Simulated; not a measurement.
## Order or clustering in the alloy of PbS and CaS, share of CaS 0.250

Calculated with an electronic-structure code (density functional theory, PAW, plane waves); no spin–orbit coupling unless a column names it. Rocksalt supercells of 64 atoms, S32Pb24Ca8, each with another arrangement on the 32 mixed sites. Volume and atoms (shape held) were relaxed with PBEsol at the single k point (¼, ¼, ¼) without its symmetry partners. A random alloy has 0.375 of its neighbour pairs on the mixed sites unlike.

```csv
cell,made as,"unlike share, first neighbours",second neighbours
A,quasirandom,0.375,0.417
B,unlike neighbours preferred,0.469,0.250
C,random,0.365,0.417
D,random,0.427,0.333
E,clustered,0.312,0.417
```

Question: Which arrangement is likely lowest, and does the alloy prefer like or unlike neighbours?

Answer: PBEsol: B.

| cell | PBEsol (meV per atom above the lowest) | volume per atom (Å³) |
| --- | --- | --- |
| A | 3.8 | 24.93 |
| B | 0.0 | 24.91 |
| C | 4.0 | 24.92 |
| D | 2.3 | 24.92 |
| E | 5.4 | 24.95 |

By PBEsol the spread is 0.35 eV for the cell, 43 meV per atom of the rarer kind; kT is 26 meV at 300 K and 86 meV at 1000 K. The PBEsol energy falls as the share of unlike first neighbours grows (correlation -0.98), so within this cell unlike neighbours are preferred.

One sample of each arrangement in one small cell. Such cells bear on short-range order within one coherent crystal, not on whether the alloy separates into two; ordered cells could also gain by a change of shape or angles that was held.

Timing: 5 timed runs behind this (inputs of 64 atoms) took 4.8 to 5.6 s of wall time each (median 5 s), on one NVIDIA GB200 GPU, with 8 threads of Arm Neoverse V2. Launch command: `dft run in.yaml --threads 8 --pin off --max-ram 118750MiB --runs-dir r --events-out ev --progress --plain --backend cuda --devices 0, --max-vram 170GiB`. The hosts were shared, so the times are rough. The program was a development build.
